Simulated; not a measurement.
Theory: DFT PBE, scalar-relativistic, plane waves, PAW. All cells share a 420 eV cutoff and Γ-centred k meshes spaced at most about 0.3 Å⁻¹ (about 0.25 or finer for metals, 2π included). No spin polarisation.

Temperature and zero-point effects are left out.

**Question.** Order these relaxed structures of Al3H by energy, lowest first, with the energy over the lowest of them.
1.

```cif
data_structure
_symmetry_space_group_name_H-M 'Pma2'
_symmetry_Int_Tables_number 28
_cell_length_a 5.6604
_cell_length_b 4.6450
_cell_length_c 4.7184
_cell_angle_alpha 90.000
_cell_angle_beta 90.000
_cell_angle_gamma 90.000
_cell_volume 124.06
loop_
_atom_site_label
_atom_site_type_symbol
_atom_site_symmetry_multiplicity
_atom_site_Wyckoff_symbol
_atom_site_fract_x
_atom_site_fract_y
_atom_site_fract_z
_atom_site_occupancy
Al1 Al 2 c 0.75000 0.50066 0.42015 1
Al2 Al 2 c 0.75000 0.94908 0.01525 1
Al3 Al 2 a 0.00000 0.00000 0.52229 1
H1 H 2 c 0.25000 0.43586 0.04243 1
```

2.

```cif
data_structure
_symmetry_space_group_name_H-M 'P6_322'
_symmetry_Int_Tables_number 182
_cell_length_a 5.0285
_cell_length_b 5.0285
_cell_length_c 4.7786
_cell_angle_alpha 90.000
_cell_angle_beta 90.000
_cell_angle_gamma 120.000
_cell_volume 104.64
loop_
_atom_site_label
_atom_site_type_symbol
_atom_site_symmetry_multiplicity
_atom_site_Wyckoff_symbol
_atom_site_fract_x
_atom_site_fract_y
_atom_site_fract_z
_atom_site_occupancy
Al1 Al 6 g 0.32587 0.00000 0.00000 1
H1 H 2 c 0.33333 0.66667 0.25000 1
```

**Answer.** 1 (0 meV/atom), 2 (50 meV/atom). Forms: cell 1 Pma2; cell 2 P6_322. Counting Al atoms around H (those within 1.25 times the shortest such distance or 1.15 times the sum of covalent radii): cell 1 has H 2; cell 2 has H 6. Origin: cell 1, invented, then shaken at random and relaxed again; cell 2, invented. Even the lowest of the cells shown lies +0.17 eV/atom against the elements.

With hydrogen, zero-point motion can shift such differences by 10 meV/atom or more. Cells relaxed within their symmetry can be saddle points. Some candidate types were left out of the draw beforehand, so a known form may be missing.
